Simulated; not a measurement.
**Calculated O-17 NMR of the central transition for HPbBrO**

Cell: a COD entry whose atoms were relaxed with PBE, the cell held.

Space group Pnma (No. 62); a = 7.3905, b = 4.0880, c = 10.0209 Å.

```csv
site,Wyckoff,site symmetry,x,y,z
H,4c,.m.,0.2940,0.2500,0.3845
Pb,4c,.m.,0.1973,0.2500,0.0861
Br,4c,.m.,0.0541,0.7500,0.3212
O,4c,.m.,0.3763,0.2500,0.4606
```

One atom of each set is listed.

All values are calculated (DFT, r2SCAN, plane waves and PAW, scalar-relativistic, 500 eV cutoff, Γ-centred 3×6×3 k-points, Fermi–Dirac smearing 0.02 eV), not measured.

O-17 has I = 5/2 and Q = -25.58 mb (Pyykkö 2018); at 14.1 T its Larmor frequency is ν₀ = 81.4 MHz. Only the quadrupole interaction is simulated: positions count from each site's isotropic chemical shift, and J coupling is left out, as are shift anisotropy and dipolar coupling, which fast spinning averages.

Simulated pattern of one O site (fast magic-angle spinning, Gaussian broadening 0.3 kHz):

(offset (kHz), height): (-8.303, 0), (-8.105, 1), (-7.907, 3), (-7.709, 5), (-7.511, 6), (-7.313, 6), (-7.115, 6), (-6.917, 6), (-6.719, 6), (-6.521, 6), (-6.323, 6), (-6.125, 6), (-5.927, 7), (-5.729, 7), (-5.531, 7), (-5.333, 9), (-5.135, 33), (-4.937, 79), (-4.739, 79), (-4.541, 59), (-4.343, 50), (-4.145, 45), (-3.947, 43), (-3.749, 41), (-3.551, 40), (-3.353, 40), (-3.155, 40), (-2.957, 40), (-2.759, 41), (-2.561, 42), (-2.363, 44), (-2.165, 47), (-1.967, 52), (-1.769, 58), (-1.571, 72), (-1.373, 100), (-1.175, 99), (-0.977, 38), (-0.779, 4), (-0.581, 0)

Task: Which |C_Q| and η does the pattern imply?

Result: The pattern spans 6.92 kHz before broadening and its centre of gravity is at -3.18 kHz, which fixes P_Q; the places of the horns and steps fix η. That gives P_Q = 6.57 MHz, |C_Q| = 6.57 MHz and η = 0.05. The sign of C_Q can't be read from the pattern.

At O V_zz points along its bond to H (within 1°).

The largest force is 0.4 eV/Å, so the atoms aren't at the calculated equilibrium and relaxing them would move these values.

Cost: the run behind this (16 atoms in its input) needed 29 s on one thread of Intel Xeon Platinum 8559C (Emerald Rapids). The command was `dft run input.yaml --threads 1 --pin off --max-ram 3072MiB --backend cpu --events-out ev --progress --plain --runs-dir out`. The host was shared with other jobs. The program was a development build.
